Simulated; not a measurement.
## TiP: single point with PBE0

The system is TiP.

```xyz
2
Lattice="2.1538 -1.9291 0.0000 2.1538 1.9291 0.0000 -1.9781 0.0000 4.2561" Properties=species:S:1:pos:R:3 pbc="T T T"
Ti    0.0000    0.0000    0.0000
P    -0.9891    0.0000    2.1281
```

The cell was built by a generator and needn't be a form met in nature.

```yaml
Program: an electronic-structure code
Task: single point
Functional: PBE0
Potentials_or_basis: built-in PAW
Cutoff: "420 eV (not typed: the program's choice for these potentials)"
k_mesh: 5 × 5 × 3
Occupations: fermi-dirac, width 0.05 eV
Spin: no spin polarisation
```

```json
{
  "Pressure": "-6.0 GPa",
  "Band gap on the k mesh": "none (metal or under the smearing width)"
}
```

Stress tensor (GPa, compression positive):
```
  4.90   0.00 -15.56
  0.00 -16.33   0.00
-15.56   0.00  -6.71
```

Levels at points of the mesh, in eV from the Fermi level:
| k point | band 6 | band 7 | band 8 | band 9 | band 10 | band 11 |
| --- | --- | --- | --- | --- | --- | --- |
| (0.00, 0.00, 0.00) | -4.34 | -3.45 | -1.58 | 2.41 | 2.52 | 3.20 |

Run time: 16 s on 1 × NVIDIA H100 80GB HBM3 with 2 threads of AMD EPYC 7R13 Processor (Zen 3), on a shared host, peak memory 1.7 GiB.

Caveat: the k mesh is coarse (spacing up to 0.49 Å⁻¹), so the values aren't converged, least of all with exact exchange; the PAW data sets come from PBE, with cores solved anew for the run's functional, which leaves a small shift of forces and pressure; the thresholds are loose for stress.
